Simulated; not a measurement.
The calculation used DFT PBE, scalar-relativistic, plane waves, PAW. All cells share a 420 eV cutoff and Γ-centred k meshes spaced at most about 0.3 Å⁻¹ (2π included). No spin polarisation in the final relaxations.

Temperature and zero-point effects are left out. All come from trial cells, and lower structures may exist.

Task: These unrelaxed guesses for GaB5Sb6 are each relaxed within their symmetry. Order them by the energy at which they end, lowest first.
1.

```xyz
12
Lattice="2.7058 -8.1173 0.0000 2.7058 8.1173 0.0000 0.0000 0.0000 5.4115" Properties=species:S:1:pos:R:3 pbc="T T T"
Ga    0.0000    0.0000    2.7058
B     2.7058   -5.4115    0.0000
B     2.7058    0.0000    0.0000
B     2.7058   -2.7058    2.7058
B     2.7058    5.4115    0.0000
B     2.7058    2.7058    2.7058
Sb    4.0587   -1.3529    1.3529
Sb    1.3529   -4.0587    1.3529
Sb    4.0587    1.3529    4.0587
Sb    1.3529    1.3529    1.3529
Sb    1.3529   -1.3529    4.0587
Sb    1.3529    4.0587    4.0587
```

2.

```xyz
12
Lattice="6.6036 0.0000 0.0000 -3.3018 5.7189 0.0000 0.0000 0.0000 6.2944" Properties=species:S:1:pos:R:3 pbc="T T T"
Ga    0.0000    0.0000    3.1515
B     0.0000    3.8126    3.1515
B     3.3018    1.9063    3.1515
B    -2.2012    3.8126    0.0043
B     4.4024    0.0000    0.0043
B     1.1006    1.9063    0.0043
Sb    0.0000    3.8126    5.5027
Sb    0.0000    0.0000    5.5027
Sb    3.3018    1.9063    5.5027
Sb   -2.2012    3.8126    2.3555
Sb    4.4024    0.0000    2.3555
Sb    1.1006    1.9063    2.3555
```

Result: 2 (ends in P31m, 0 meV/atom), 1 (ends in C222, 18 meV/atom). Even the lowest end lies +0.35 eV/atom against the elements.

Spin–orbit coupling, which can matter for Sb, is left out. Cells relaxed within their symmetry can be saddle points. Some types were kept out of the candidates beforehand, so the set may lack a known form.

Run times: of two of the runs behind this (PBE cell relaxation; inputs of 12 atoms), the shorter needed 56 s of wall time and the longer 3 min, on one thread of Intel Xeon 6975P-C (Granite Rapids). Launch command: `dft run input.yaml --threads 1 --pin off --max-ram 2560MiB --backend cpu --events-out ev --progress --plain --runs-dir out`. The hosts were shared with other jobs. The program was a development build.
